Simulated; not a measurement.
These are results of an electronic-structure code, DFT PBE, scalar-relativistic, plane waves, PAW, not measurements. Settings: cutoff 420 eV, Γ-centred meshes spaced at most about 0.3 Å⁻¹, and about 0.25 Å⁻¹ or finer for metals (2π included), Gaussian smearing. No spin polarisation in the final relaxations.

These are static total energies at zero pressure. All come from trial cells, and lower structures may exist.

**Question.** Order these relaxed structures of Ti3Al2 by energy, lowest first, with the energy over the lowest of them.
A.

```xyz
5
Lattice="5.2256 0.0000 0.0000 -2.6128 4.5255 0.0000 0.0000 0.0000 5.0151" Properties=species:S:1:pos:R:3 pbc="T T T"
Ti    2.6128    0.0000    0.0000
Ti   -1.3064    2.2627    0.0000
Ti    1.3064    2.2627    0.0000
Al    0.0000    0.0000    1.2493
Al    0.0000    0.0000    3.7659
```

B.

```xyz
5
Lattice="4.6793 0.0000 0.0000 0.0000 4.6793 0.0000 0.0000 0.0000 4.6793" Properties=species:S:1:pos:R:3 pbc="T T T"
Ti    2.3397    0.0000    0.0000
Ti    0.0000    2.3397    0.0000
Ti    0.0000    0.0000    2.3397
Al    2.3397    2.3397    2.3397
Al    0.0000    0.0000    0.0000
```

C.

```xyz
10
Lattice="-2.1030 2.1030 10.4194 2.1030 -2.1030 10.4194 2.1030 2.1030 -10.4194" Properties=species:S:1:pos:R:3 pbc="T T T"
Ti    0.0000    2.1030    6.1505
Ti    0.0000    0.0000   11.3230
Ti    0.0000    0.0000    4.2486
Ti    0.0000    2.1030    9.4583
Ti    2.1030    0.0000    6.1132
Ti    0.0000    0.0000    0.9407
Al    0.0000    0.0000   14.7182
Al    2.1030    0.0000    9.5085
Al    0.0000    0.0000    7.8427
Al    2.1030    0.0000    2.6330
```

D.

```xyz
10
Lattice="2.8831 0.0000 0.0000 -1.4415 2.4968 0.0000 0.0000 0.0000 24.5862" Properties=species:S:1:pos:R:3 pbc="T T T"
Ti    0.0000    1.6646   23.4533
Ti    1.4415    0.8323   11.1602
Ti    1.4415    0.8323   18.4397
Ti    0.0000    1.6646   13.4260
Ti    1.4415    0.8323    1.1329
Ti    0.0000    1.6646    6.1466
Al    1.4415    0.8323   15.7486
Al    1.4415    0.8323   21.1307
Al    0.0000    1.6646    8.8376
Al    0.0000    1.6646    3.4555
```

**Answer.** C (0 meV/atom), D (72 meV/atom), B (579 meV/atom), A (714 meV/atom). Forms: C I4_1md; D P6_3/mmc; B Pm-3m; A P6/mmm. Counting all near atoms (those within 1.25 times the shortest distance at each site; a plus sign parts nearer from farther groups; a slash parts the counts of unlike sites): C has Ti 10+1, Al 8/10; D has Ti 8/12, Al 10; B has Ti 2, Al 6/12+8; A has Ti 4+4, Al 2+6.

A magnetic state wasn't ruled out in cells without spin, among them P6_3/mmc, P6/mmm. Cells relaxed within their symmetry can be saddle points. The I4_1md cell of Ti3Al2 came from shaking the Pm-3m one. Some types were kept out of the candidates beforehand, so the set may lack a known form.

Run times: 4 of the runs behind this (PBE cell relaxation; inputs of 5 to 10 atoms) took 13 s to 11 min of wall time each, on one thread of Intel Xeon at 2.6 GHz (Ice Lake). Launch command: `dft run input.yaml --threads 1 --pin off --max-ram 2560MiB --backend cpu --events-out ev --progress --plain --runs-dir out`. The hosts were shared with other jobs. The program was a development build.
